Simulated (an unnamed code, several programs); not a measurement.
CaO, CsCl type, relaxed with r2SCAN in the unnamed code (plane waves, PAW): the symmetry is Pm-3m (No. 221, cubic); conventional cell a = 2.903 Å, 12.24 Å³ an atom. Around Ca lie 8 O at 2.51 Å; around O lie 8 Ca at 2.51 Å. The cell was then scaled with its shape and fractional coordinates held. All values are calculated for a non-magnetic cell, which may be hypothetical.

```csv
V (Å³/atom),E (meV/atom)
11.501,18.47
11.868,4.32
12.235,0.00
12.969,15.26
```

Problem. Pass a cubic E = c₀ + c₁u + c₂u² + c₃u³, with u = V − 12.143 Å³, through these points.

Solution. c₀ = 0.24, c₁ = -5.528, c₂ = 32.604, c₃ = -4.7120 (meV and Å³).

Problem. Where is the minimum, and what bulk modulus follows?

Solution. dE/du = 0 at u = +0.086, so V₀ = 12.23 Å³. B = V₀ d²E/dV² = 12.23 × (2c₂ + 6c₃u) = 12.23 × 62.766 = 768 meV/Å³, and 1 meV/Å³ is 0.16022 GPa: 123 GPa. A third-order Birch-Murnaghan fit to all five points gives 12.23 Å³ and 122 GPa.

Problem. Predict the energy and the pressure at the withheld volume, 12.602 Å³.

Solution. With u = +0.459: E ≈ 4.12 meV and P = −dE/dV ≈ -3.43 GPa. The run gives 4.06 meV and, from its stress, -3.41 GPa.

Time and hardware: 5 of the runs behind this (r2SCAN single point; inputs of 2 atoms) took 1.1 to 1.2 s of wall time each (median 1.2 s), on 2 threads of Arm Neoverse V1. Launch command: `dft run input.yaml --threads 2 --pin off --max-ram 2764MiB --backend cpu --events-out ev --progress --plain --runs-dir out`. The hosts were shared, and the unnamed code was a development build.
